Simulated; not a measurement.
Computed with an electronic-structure code, DFT PBE, scalar-relativistic, plane waves, PAW. All cells share a 420 eV cutoff and Γ-centred k meshes spaced at most about 0.3 Å⁻¹ (about 0.25 or finer for metals, 2π included). No spin polarisation.

All energies are static (0 K, no zero-point motion).

Two forms of MoW₇ were relaxed alike.

A.

```
Mo W
1.0
    -3.18010    3.18010    3.18010
     3.18010   -3.18010    3.18010
     3.18010    3.18010   -3.18010
Mo W
1 7
Direct
  0.00000 0.00000 0.00000
  0.50000 0.00000 0.50000
  0.50000 0.50000 0.50000
  0.00000 0.50000 0.50000
  0.00000 0.50000 0.00000
  0.50000 0.50000 0.00000
  0.50000 0.00000 0.00000
  0.00000 0.00000 0.50000
```

B.

```
Mo W
1.0
     6.36329    0.00000    0.00000
     0.00000    6.36329    0.00000
     0.00000    0.00000    3.18009
Mo W
1 7
Direct
  0.00000 0.00000 0.00000
  0.75045 0.24955 0.50000
  0.50000 0.50000 0.00000
  0.24955 0.75045 0.50000
  0.75045 0.75045 0.50000
  0.00000 0.50000 0.00000
  0.50000 0.00000 0.00000
  0.24955 0.24955 0.50000
```

Question: Which placement of the atoms is lower in energy, and by how much?

Answer: They are level within the accuracy (5 meV/atom apart, with A the lower in these runs). The two share one framework of sites and differ in which element sits where. A has Mo and W ordered on bcc sites, space group Im-3m (No. 229), 16.1 Å³/atom and no gap on its mesh; B has Mo and W ordered on bcc sites, space group P4/mmm (No. 123), 16.1 Å³/atom and no gap. Counting all near atoms (those within 1.25 times the shortest distance at each site; a plus sign parts nearer from farther groups), A and B both have Mo 8+6, W 8+6. In A, Mo is surrounded by 8 W at 2.75 Å and 6 W at 3.18 Å; around W on a site of symmetry 4/mmm lie 8 W at 2.75 Å, 2 Mo at 3.18 Å and 4 W at 3.18 Å; W on a site of symmetry -3m has 2 Mo at 2.75 Å, 6 W at 2.75 Å and 6 W at 3.18 Å. In B, Mo has 8 W at 2.75 Å, 2 Mo at 3.18 Å and 4 W at 3.18 Å; W on a site of symmetry m2m has 2 Mo at 2.75 Å, 6 W at 2.75–2.76 Å and 6 W at 3.18–3.19 Å; around W on a site of symmetry 4/mmm lie 8 W at 2.76 Å and 6 W at 3.18 Å; 1 more site not described. Both come from invented guesses.

For metals, differences of a few meV/atom aren't resolved. Spin–orbit coupling, which can matter for W, is left out. Cells relaxed within their symmetry can be saddle points.
